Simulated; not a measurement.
A crystal relaxed with r2SCAN has space group P3m1 (No. 156) and a = 3.144 Å, c = 10.177 Å.

```
atom  site       x       y       z
  Al    1b  0.3333  0.6667  0.0020
  Xx    1b  0.3333  0.6667  0.4963
  Al    1c  0.6667  0.3333  0.2456
  Xx    1c  0.6667  0.3333  0.7524
   N    1b  0.3333  0.6667  0.1881
   N    1b  0.3333  0.6667  0.6885
   N    1c  0.6667  0.3333  0.4316
   N    1c  0.6667  0.3333  0.9454
```

r2SCAN gives a direct gap of 3.27 eV at Γ. With HSE06 the gap is 4.09 eV and direct, at Γ. With PBE the gap is 2.78 eV and direct, at Γ. Meshes: r2SCAN 12×12×4, HSE06 6×6×2, PBE 12×12×4. r2SCAN's ε∞ is 4.7 along x and y, 4.9 along z.

**Question.** Which element is Xx?
A. Ga
B. In
C. Tl
D. B

**Answer.** A. Xx is Ga: AlGaN2 as one 8-atom ordering (P3m1) on the wurtzite lattice. Al has 4 N at 1.89–1.90 Å; Ga has 4 N at 1.93–1.96 Å; Al has 4 N at 1.89–1.91 Å; N has 4 Al at 1.89–1.91 Å; N has 4 Ga at 1.93–1.96 Å; N has 1 Al at 1.89 Å and 3 Ga at 1.93 Å; N has 3 Al at 1.90 Å and 1 Ga at 1.96 Å.

Values at 0 K without nuclear motion; spin polarisation is off, and the phase may be a hypothetical one.

Spin-orbit coupling is left out.

The meshes of the hybrids are coarse, so their gaps aren't converged to the digits shown.

Time and hardware: 7 timed runs behind this (inputs of 8 atoms) took 2.7 to 40 s of wall time each (median 14 s), on 4 threads of AMD EPYC 9R45 (Zen 5). Of these: PBE band structure, 2.7 s; r2SCAN single point, 3.8 s; r2SCAN relaxation, 9.6 s; PBE relaxation, 14 s; HSE06 single point, 28 s. Each time covers all that its run computed. The hosts were shared, so the times are rough. The program was a development build.
